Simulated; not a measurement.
A band-structure calculation of AlB2Sb3, ordered on the zincblende lattice (P3m1) with 6 atoms a cell with a PAW code, at the level PBE. The geometry is the r2SCAN minimum.

input.yaml:
```yaml
crystal:
  lattice:
    - [3.9104416977, 0.0, 0.0]
    - [-1.9552208488, 3.3865418502, 0.0]
    - [0.0, 0.0, 9.8253066655]
  atoms:
    - { symbol: B, position: [0.0, 0.0, -0.0133137475] }
    - { symbol: B, position: [0.6666666667, 0.3333333333, 0.6832865744] }
    - { symbol: Al, position: [0.3333333333, 0.6666666667, 0.3367927034] }
    - { symbol: Sb, position: [0.6666666667, 0.3333333333, 0.9148920758] }
    - { symbol: Sb, position: [0.3333333333, 0.6666666667, 0.6088357913] }
    - { symbol: Sb, position: [0.0, 0.0, 0.2195066027] }
kpoints:
  mp_grid: { grid: [12, 12, 4] }
  band_path:
    path:
      - [[0.0, 0.0, 0.0], [0.5, -6.573308678332e-17, -5.29654443742e-33], [0.3333333333333, 0.3333333333333, -1.059308887484e-32], [0.0, 0.0, 0.0], [0.0, -5.410106779161e-50, 0.5], [0.5, -6.573308678332e-17, 0.5], [0.3333333333333, 0.3333333333333, 0.5], [0.0, -5.410106779161e-50, 0.5]]
      - [[0.5, -6.573308678332e-17, 0.5], [0.5, -6.573308678332e-17, -5.29654443742e-33]]
      - [[0.3333333333333, 0.3333333333333, 0.5], [0.3333333333333, 0.3333333333333, -1.059308887484e-32]]
    npoints: 10
hamiltonian:
  xc: pbe
scf:
  occupations: { method: fermi_dirac, width: 0.02 }
  n_extra_bands: 5
output:
  forces: true
  stress: true
  eigenvalues: true
```

Command: `dft run input.yaml --threads 4 --pin off --max-ram 6451MiB --backend cpu --events-out ev --progress --plain --runs-dir out`. Wall time 18 s on 4 threads of AMD EPYC (Zen 3), on a shared host; peak host memory 0.57 GiB.

Problem. What does the program print?

Solution. The log, with set-up remarks and timings taken out:
```
scf.n_extra_bands = 5 over 27 filled bands (N_el = 54.0): the run solves 32 bands
Functional definition: PBE
  parameter kappa = 0.804
  parameter beta = 0.06672455060314922
  exchange = pbe_x(kappa = kappa, mu = beta*pi^2/3)
  correlation = pbe_c(beta = beta)
Crystal: 6 atoms, lattice volume = 130.115 Å³
Basis set: ecut = 420 eV, 2541 PW (Γ)
Symmetry: 6 space group operations
Space group: P3m1 (ITA 156)
k-points: 69 of 576 (time reversal used)
SCF 1 converged in 7 iterations: F = -20300.637686 eV  dr2 = 9.61e-8
Free energy (F): -20300.637686 eV
Internal energy: -20300.637030 eV  (E = F + TS)
E sigma→0 (E₀):  -20300.637358 eV
Entropy (-TS):   -0.000656 eV (-0.109 meV/atom)
Fermi energy:    9.384726 eV
--- Forces (eV/Å), atoms counted from 1 ---
  atom   1  B       0.00000      0.00000    -0.02552
  atom   2  B       0.00000      0.00000    -0.06546
  atom   3  Al      0.00000      0.00000      0.12696
  atom   4  Sb      0.00000      0.00000      0.04652
  atom   5  Sb      0.00000      0.00000      0.06982
  atom   6  Sb      0.00000      0.00000    -0.15224
--- Stress (GPa, compression-positive) ---
        1.004981       0.000000       0.000000
        0.000000       1.004981       0.000000
        0.000000       0.000000       1.500747
  P = ⅓ Tr σ = 1.1702 GPa (11.702 kbar)
```
Only the leading digits can be foreseen; the rest is this run's record.

Levels along the path, in eV from the valence top (v1 is the last filled band, c1 the first empty one):
```csv
point,distance (1/Å),v3,v2,v1,c1,c2
Γ,0.00,-0.97,0.00,0.00,0.06,0.21
·,0.46,-2.41,-1.83,-1.10,0.72,1.15
M,0.93,-3.48,-3.01,-1.77,-0.01,0.34
·,1.20,-3.63,-3.11,-2.50,0.29,1.48
K,1.46,-3.29,-3.09,-2.84,0.81,0.86
·,2.00,-3.14,-2.51,-1.34,1.32,2.01
Γ,2.53,-0.97,0.00,0.00,0.06,0.21
·,2.69,-1.63,-0.08,-0.08,0.05,0.44
A,2.85,-1.60,-0.15,-0.15,0.05,0.52
·,3.32,-2.54,-2.38,-0.94,0.24,0.91
L,3.78,-3.17,-2.24,-1.58,0.23,0.32
·,4.05,-3.87,-3.05,-2.61,1.28,1.59
H,4.32,-3.73,-3.68,-3.49,1.91,2.15
·,4.85,-2.99,-2.42,-2.03,0.76,1.59
A,5.39,-1.60,-0.15,-0.15,0.05,0.52
L,5.39,-3.17,-2.24,-1.58,0.23,0.32
·,5.52,-3.12,-2.60,-1.64,0.21,0.56
·,5.68,-3.42,-3.01,-1.76,0.00,0.34
M,5.71,-3.48,-3.01,-1.77,-0.01,0.34
H,5.71,-3.73,-3.68,-3.49,1.91,2.15
·,5.80,-3.63,-3.53,-3.34,1.57,1.71
·,5.96,-3.33,-3.14,-2.90,0.88,0.94
K,6.03,-3.29,-3.09,-2.84,0.81,0.86
```

PBE gives no gap: the lowest nominally empty band dips 0.01 eV below the top of the last filled one (its bottom at k = (0, 0.417, 1/4), the top at Γ), so the cell is a metal or semimetal at this level. The mean pressure at these positions is +1.17 GPa, compression counted positive. The largest force is 0.15 eV/Å.

The cell comes from a prototype generator: it can be a known phase or a hypothetical one. Spin polarisation is off.

Spin-orbit coupling is left out, which matters wherever the heavy atoms make up the band edges.
